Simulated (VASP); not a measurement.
Crystal: CeO.

```xyz
4
Lattice="0.0000 1.4224 7.8608 -2.4637 0.0000 0.0000 0.0000 -1.4224 3.9304" Properties=species:S:1:pos:R:3 pbc="T T T"
Ce    0.0000    0.0000    5.8956
Ce   -1.2319   -0.7112    1.9652
O     0.0000    0.0000    0.0000
O    -1.2319    0.7112    3.9304
```

The cell comes from a database or a generator and needn't be the stable form of this composition.

Base run:

- Program: VASP 6.6.1
- Functional: PBE
- Potentials or basis: VASP PAW PBE potentials, release 64 (Ce, O)
- Cutoff: 520 eV
- k mesh: 7 × 11 × 12
- Occupations: fermi-dirac, width 0.05 eV
- Spin: collinear spin, antiferromagnetic start
- Starting moments: [1.0, -1.0, 0.0, 0.0] μB
- Hubbard terms: Ce f U = 2 eV

Its results: band gap on the k mesh none (metal or under the smearing width); pressure 143.0 GPa; net moment 0.00 μB per cell.

Task: The run is repeated on the same cell with these changes: hubbard terms from Ce f U = 2 eV to Ce f U = 5 eV. What comes out?

Result: Band gap on the k mesh none (metal or under the smearing width); pressure 161.7 GPa; net moment 0.00 μB per cell.

Caveats: the magnetic or orbital state may not be the lowest; the pressure on the cell as given is tens of GPa; spin-orbit coupling is left out, which moves the levels of the heavy elements.

Of two timed runs behind this (PBE+U single point; inputs of 4 atoms), the shorter needed 7.5 min of wall time and the longer 8.9 min, on one MPI rank of Intel Xeon 6975P-C (Granite Rapids). Launch command: `mpirun -np 1 vasp_std > vasp.out`. The hosts were shared with other jobs.
